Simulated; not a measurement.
Structure: an ordered 8-atom cell of AlGaN2 on the zincblende lattice (P-4m2), at its r2SCAN minimum. The symmetry is P-4m2 (No. 115, tetragonal); a = 3.138 Å, c = 8.851 Å in the conventional setting, 10.89 Å³ an atom. Al is surrounded by 4 N at 1.89–1.90 Å; N is surrounded by 4 Al at 1.90 Å; N is surrounded by 2 Al at 1.89 Å and 2 Ga at 1.95 Å; Ga is surrounded by 4 N at 1.94–1.95 Å; N is surrounded by 4 Ga at 1.94 Å.

```cif
data_structure
_symmetry_space_group_name_H-M 'P 1'
_symmetry_Int_Tables_number 1
_cell_length_a 3.1379
_cell_length_b 3.1379
_cell_length_c 8.8507
_cell_angle_alpha 90.000
_cell_angle_beta 90.000
_cell_angle_gamma 90.000
_cell_volume 87.15
loop_
_atom_site_label
_atom_site_type_symbol
_atom_site_fract_x
_atom_site_fract_y
_atom_site_fract_z
_atom_site_occupancy
Al1 Al 0.50000 0.00000 0.87890 1
N1 N 0.50000 0.50000 0.00000 1
Al2 Al 0.00000 0.50000 0.12110 1
N2 N 0.00000 0.00000 0.24084 1
Ga1 Ga 0.50000 0.00000 0.37099 1
N3 N 0.50000 0.50000 0.50000 1
Ga2 Ga 0.00000 0.50000 0.62901 1
N4 N 0.00000 0.00000 0.75916 1
```

4 runs of a plane-wave code on this cell differ in the functional (and in the settings that go with it). Levels are in eV from each run's valence top; v1 is the last filled band, c1 the first empty one.

Run A, mean stress -0.3 GPa (compression positive):
```tsv
point	v5	v3	v1	c1	c2	c3
Γ	-1.42	-0.10	0.00	4.06	4.51	6.63
X	-1.18	-0.86	-0.65	7.08	7.18	8.95
M	-3.47	-2.51	-2.46	4.38	4.42	7.44
Z	-1.09	-0.79	-0.21	5.04	5.10	5.59
```

Run B, mean stress 0.0 GPa (compression positive):
```tsv
point	v5	v3	v1	c1	c2	c3
Γ	-1.35	-0.11	0.00	3.26	3.86	5.84
X	-1.10	-0.82	-0.61	6.20	6.30	8.13
M	-3.31	-2.40	-2.34	3.73	3.78	6.69
Z	-1.06	-0.77	-0.20	4.21	4.43	4.86
```

Run C, mean stress +5.4 GPa (compression positive):
```tsv
point	v5	v3	v1	c1	c2	c3
Γ	-1.31	-0.10	0.00	2.76	3.35	5.26
X	-1.04	-0.79	-0.61	5.58	5.67	7.45
M	-3.28	-2.32	-2.27	3.21	3.27	6.11
Z	-1.07	-0.73	-0.20	3.74	3.87	4.36
```

Run D, mean stress -0.4 GPa (compression positive):
```tsv
point	v5	v3	v1	c1	c2	c3
Γ	-1.43	-0.11	0.00	4.77	5.24	7.38
X	-1.20	-0.87	-0.66	7.82	7.91	9.71
M	-3.51	-2.53	-2.48	5.10	5.15	8.20
Z	-1.10	-0.81	-0.22	5.77	5.83	6.32
```

Question: Match the runs to PBE, r2SCAN, HSE06, PBE0.

Answer: A is HSE06, B is r2SCAN, C is PBE, D is PBE0. In order of the gap: PBE 2.76, r2SCAN 3.26, HSE06 4.06, PBE0 4.77 eV. The stress vanishes for r2SCAN, which relaxed the cell.

(Calculated; spin-unpolarised; the phase may be known or hypothetical.)

The program warns that its thresholds are loose for a hybrid's stress.

The meshes of the hybrids are coarse, so their gaps aren't converged to the digits shown.

Wall times with 8 atoms in the input: PBE band structure, 7.5 s on 2 threads; r2SCAN single point, 11 s on 2 threads; PBE0 single point, 24 s on one NVIDIA H100 GPU, with 2 threads; HSE06 single point, 28 s on one NVIDIA H100 GPU, with 2 threads; PBE relaxation, 30 s on 2 threads; r2SCAN relaxation, 35 s on 2 threads. They ran on 2 threads of AMD EPYC 7R13 (Zen 3), plus one NVIDIA H100 GPU for 2 of the runs. Launch command of the longest: `dft run input.yaml --threads 2 --pin off --max-ram 20275MiB --backend cpu --events-out ev --progress --plain --runs-dir out`. The times give a sense of scale, and aren't a controlled comparison. The hosts were shared, and the program was a development build.
